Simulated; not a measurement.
Theory: DFT PBE, scalar-relativistic, plane waves, PAW. Plane waves to 420 eV, a 6×6×4 mesh through Γ for the 18-atom cell and 0.02 eV Gaussian smearing; no spin polarisation.

Formation energies are uncorrected and count from the elements' standard states at the same level.

Problem. Give a relaxed trial structure of a tetragonal semiconductor that holds Li and 1 more element, with a gap near 2.4 eV, a formation energy near −1.58 eV/atom and about 19 Å³ per atom, in a cell of 18 atoms.

Solution. Li2O, space group P4_2/m (No. 84). Li on a site of symmetry 1 has 2 O at 1.79 Å and 3 Li at 2.71–2.83 Å; around Li on a site of symmetry 2/m lie 2 O at 1.78 Å and 4 Li at 2.71 Å; Li on a second site of symmetry 2/m has 2 O at 1.79 Å; around O on a site of symmetry -4 lie 4 Li at 1.79 Å; 1 more site not described.

```cif
data_structure
_symmetry_space_group_name_H-M 'P4_2/m'
_symmetry_Int_Tables_number 84
_cell_length_a 5.8351
_cell_length_b 5.8351
_cell_length_c 10.1721
_cell_angle_alpha 90.000
_cell_angle_beta 90.000
_cell_angle_gamma 90.000
_cell_volume 346.34
loop_
_atom_site_label
_atom_site_type_symbol
_atom_site_symmetry_multiplicity
_atom_site_Wyckoff_symbol
_atom_site_fract_x
_atom_site_fract_y
_atom_site_fract_z
_atom_site_occupancy
Li1 Li 8 k 0.85074 0.18508 0.36073 1
Li2 Li 2 c 0.50000 0.00000 0.50000 1
Li3 Li 2 b 0.50000 0.50000 0.50000 1
O1 O 2 e 0.00000 0.00000 0.25000 1
O2 O 4 j 0.67589 0.24938 0.50000 1
```

| Item | Value |
| --- | --- |
| Volume per atom | 19.24 Å³ |
| Density | 0.86 g/cm³ |
| Formation energy | −1.580 eV/atom |
| Gap on the 6×6×4 mesh of the 18-atom cell | 2.44 eV |

The structure comes from a generated guess, relaxed at this level; another structure or a mixture of phases may lie lower. Other answers may fit too; this one was computed.

Kohn–Sham gaps at this level usually fall short of measured ones. Symmetry constrained the relaxation, so the result can be a saddle point.

Wall times with 18 atoms in the input, where recorded: PBE single point, 14 s; PBE cell relaxation (2 runs), 1.8 to 3 min each. They ran on one thread of Intel Xeon Platinum 8259CL (Skylake/Cascade Lake). Launch command: `dft run input.yaml --threads 1 --pin off --max-ram 2560MiB --backend cpu --events-out ev --progress --plain --runs-dir out`. The times give a sense of scale, and aren't a controlled comparison. The hosts were shared, and the program was a development build.
